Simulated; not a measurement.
Method: PBEsol, no spin polarisation; PAW, plane waves to 420 eV, 4×4×4 Γ-centred mesh, fermi-dirac occupations (width 0.1 eV), atoms fixed.

Computed maps in the lattice plane spanned by b (left to right, 7.78 Å, 24 points from zero) and c (bottom to top, 7.78 Å, 24 points from zero), 60° apart, at height 0.250 along a. The fields are smooth PAW ones with compensation charges, not the true ones near nuclei.

Valence density. Digits on a logarithmic scale: 0 up to 0.03 e/Å³, each further digit a factor of 1.6, 9 from 1.3 e/Å³ up:
```
334444210000124444333333
445666531000135666544333
456788754100145788765433
457888886310136888887543
346886787531135787688643
335786388642024688368753
224688788752002578878864
212468888753101357888864
211246787653100135678764
210124556542100012456554
100001234332000000233432
100100111111001110011111
012332100000122332210000
024565420000134555431000
035788753000135677653100
036899986300146788876410
025899998520135888888531
114799899741125787378752
102589999852014688668864
200368999863002468888864
210135788753101246788764
210002456542000124567654
211100123321001112345543
322221100000112222334443
```

ELF. Ten even steps from '0' (0.00) to '9' (0.90):
```
125787510000157875211111
147899873000378998741111
258999997300379999985211
158965899710179985698511
148920079840048980039841
027960019971017991006972
005895018984004898105985
202799889985101589988997
300389999985100158999998
300037899874100014789987
100001577741000000147775
000000013310001110001331
001331000000014554100000
015888510000147888741000
038999983000378999987300
038998998300379998999730
018983389810179981179971
005993039950058980008985
101898338981017995005997
300389989983003899626998
300038999983000378999987
200001588851000025788875
000000013310000000245542
002331000000013320011211
```

**Question.** The cell is Rb2TeBr6. Which atoms lie within 0.2 Å of this plane, and where (fractions of b and c)?

**Answer.** Rb at (0.25, 0.25), Br at (0.76, 0.24), Br at (0.76, 0.76), Br at (0.24, 0.76). The whole cell:
```
Rb Te Br
1.0
     0.00000    5.50256    5.50256
     5.50256    0.00000    5.50256
     5.50256    5.50256    0.00000
Rb Te Br
2 1 6
Direct
  0.25000 0.25000 0.25000
  0.75000 0.75000 0.75000
  0.00000 0.00000 0.00000
  0.76000 0.24000 0.24000
  0.24000 0.76000 0.24000
  0.24000 0.76000 0.76000
  0.76000 0.24000 0.76000
  0.24000 0.24000 0.76000
  0.76000 0.76000 0.24000
```

Origin: a known structure type with other elements, at an estimated volume, so it need not be a known compound.

Timing: the run behind this (9 atoms in its input) took 2.2 min (wall time) on one thread (processor not recorded). The program was a development build.
